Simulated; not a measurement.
PbS: vibrational free energy, entropy and heat capacity

The calculation used DFT PBE, scalar-relativistic, plane waves, PAW. Settings: 420 eV plane-wave cutoff, Γ-centred 8×8×6 mesh, fixed occupations. No spin polarisation. Phonons by linear response, acoustic sum rule imposed.

Equilibrium structure at this level:
```xyz
4
Lattice="4.2487 0.0000 0.0000 0.0000 4.2487 0.0000 0.0000 0.0000 6.0100" Properties=species:S:1:pos:R:3 pbc="T T T"
Pb    2.1243    0.0000    4.5072
Pb    0.0000    2.1243    1.5028
S     2.1243    0.0000    1.5032
S     0.0000    2.1243    4.5069
```

It comes from a database structure that was distorted and then relaxed. Spin–orbit coupling is left out, which matters for heavy elements. The q mesh is coarse, so values between its points are rough. It needn't be the stable form of this composition.

Force constants from linear response on a 2×2×1 q mesh, interpolated to a fine mesh.

Question: Give the zero-point energy per atom.

Answer: 16.8 meV.

Question: How large are the vibrational entropy and heat capacity at 300 K?

Answer: S = 6.06 k_B and C_V = 2.94 k_B per atom, 98 % of the Dulong–Petit value.

Question: Tabulate them against temperature.

Answer:
```csv
T (K),F_vib (meV/atom),S (k_B/atom),C_V (k_B/atom)
100,4.7,2.99,2.54
200,-30.0,4.88,2.87
300,-77.5,6.06,2.94
400,-133.6,6.91,2.96
500,-196.1,7.57,2.98
600,-263.7,8.12,2.98
700,-335.7,8.58,2.99
800,-411.4,8.98,2.99
900,-490.3,9.33,2.99
1000,-572.0,9.64,2.99
```

The PBE phonon run behind this took 5 min (wall time) on one thread of Intel Xeon 6975P-C (Granite Rapids), with a peak memory of 1.6 GiB. The command was `dft run input.yaml --threads 1 --pin off --max-ram 2048MiB --backend cpu --events-out ev --progress --plain --runs-dir out`. The host was shared, so the time is rough. The program was a development build.
